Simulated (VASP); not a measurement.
## SrPb under changes of volume

One of the cells (58.644 Å³/atom); the others are scaled copies at fixed shape and fractional positions:

```xyz
2
Lattice="0.0000 3.8852 3.8852 3.8852 0.0000 3.8852 3.8852 3.8852 0.0000" Properties=species:S:1:pos:R:3 pbc="T T T"
Sr    1.9426    1.9426    1.9426
Pb    0.0000    0.0000    0.0000
```

The cell was built by a generator and needn't be a form met in nature.

| Item | Value |
| --- | --- |
| Program | VASP 6.6.1 |
| Functional | PBE |
| Potentials or basis | VASP PAW PBE potentials, release 64 (Sr_sv, Pb_d) |
| Cutoff | 520 eV |
| k mesh | 6 × 6 × 6 |
| Occupations | fermi-dirac, width 0.05 eV |
| Spin | no spin polarisation |

| volume (Å³/atom) | energy over the lowest point (meV/atom) | pressure (GPa) |
| --- | --- | --- |
| 54.045 | 7.92 | 0.9 |
| 55.195 | 2.90 | 0.6 |
| 56.345 | 0.02 | 0.3 |
| 58.644 | 0.00 | -0.2 |
| 59.794 | 2.46 | -0.4 |
| 60.944 | ? | ? |

Question: What does the run at 60.944 Å³/atom give?

Answer: Energy over the lowest point 6.39 meV/atom; pressure -0.6 GPa.

Worked out: A Birch-Murnaghan fit of order 3 (a polynomial in V^(-2/3)) to the other rows has its minimum at 57.49 Å³/atom with B0 = V·E''(V) = 12.3 GPa and B' = 4.1. It gives 6.38 meV/atom at 60.944 Å³/atom, against the run's 6.39, and -dE/dV = -0.6 GPa, against -0.6.

Energies are extrapolated to zero smearing.

Time and hardware: 6 timed runs behind this (PBE equation of state; inputs of 2 atoms) needed 24 to 35 s of wall time each (median 28 s), on one MPI rank of Intel Xeon 6975P-C (Granite Rapids). Launch command: `mpirun -np 1 vasp_std > vasp.out`. The hosts were shared with other jobs.
